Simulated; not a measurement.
**Structures of Hg3Os: which is lowest?**

Plane-wave DFT with scalar-relativistic PAW potentials, cutoff 420 eV, Γ-centred meshes chosen by cell and gap, Gaussian smearing with energies taken to zero width. Every cell was relaxed (cell and atoms) in a run of its own, within the symmetry of its start. Functional: PBE.

Relaxed structures (starts from databases or built by putting these elements on another compound's sites):
A. P6_3/mmc, 8 atoms in the computed cell, a = 6.015 Å, c = 4.941 Å; sites (symmetry × multiplicity) Hg mm2 × 6, Os -6m2 × 2; start: built
B. Pm-3m, 4 atoms in the computed cell, a = 5.287 Å; sites (symmetry × multiplicity) Hg 4/mm.m × 3, Os m-3m × 1; start: built

Problem. Rank them by energy. Could pressure change the order?

Solution.
| structure | group | E − E(lowest) (meV/atom) | V (Å³/atom) | gap on mesh (eV) |
| --- | --- | --- | --- | --- |
| A | P6_3/mmc | 0.0 | 19.35 | 0.00 |
| B | Pm-3m | 6.1 | 36.95 | 0.00 |

A is lowest, 6 meV/atom under B. The lowest is also the densest of these, so pressure wouldn't bring one of the others in at first order. Other structures may lie lower than all of these, and vibrations aren't counted.

Spin-orbit coupling is left out, which matters for the bands of heavy elements.

Run times: of two timed runs behind this (PBE cell relaxation; inputs of 4 to 8 atoms), the shorter took 68 s of wall time and the longer 2.8 min, on one thread of Intel Xeon Platinum 8375C (Ice Lake). Launch command: `dft run input.yaml --threads 1 --pin off --max-ram 2560MiB --backend cpu --events-out ev --progress --plain --runs-dir out`. The hosts were shared with other jobs. The program was a development build.
